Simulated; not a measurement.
# Two states of CuO

```
Cu O
1.0
     2.29727    2.29727    0.00000
    -2.29727    2.29727    0.00000
     0.00000    0.00000    4.59454
Cu O
2 2
Direct
  0.00000 0.00000 0.00000
  0.50000 0.50000 0.50000
  0.50000 0.00000 0.25000
  0.00000 0.50000 0.75000
```

Method: PBE, with U_eff = 5.35 eV on Cu d (all-electron-ortho-atomic projectors); PAW, plane waves to 420 eV, 6×6×4 (shifted by 0, 0, 0.5 steps) mesh, fermi-dirac occupations (width 0.035 eV), atoms fixed.

State A: Cu1 up, Cu2 up, O3 up, O4 up (collinear spin). State B: no moments (collinear spin).

**Question.** Compare the two self-consistent states.

**Answer.** State A is lower by 7.3 meV an atom at zero smearing. So small a gap isn't resolved on this mesh where a state is a metal.

```csv
state,free energy (meV/atom),largest moment in a small sphere (μB),net moment (μB/cell),gap on mesh (eV),pressure (GPa),largest force (eV/Å)
A,0.0,0.40,1.65,metal,-1.8,0.00
B,6.9,0.02,0.00,metal,-2.8,0.00
```

Origin: a known structure type with other elements, at an estimated volume, so it need not be a known compound. Caveats: the k mesh is coarse if the cell is a metal.

Run times: of two timed runs behind this (inputs of 4 atoms), the shorter needed 41 s of wall time and the longer 46 s, on one thread (processor not recorded). The program was a development build.
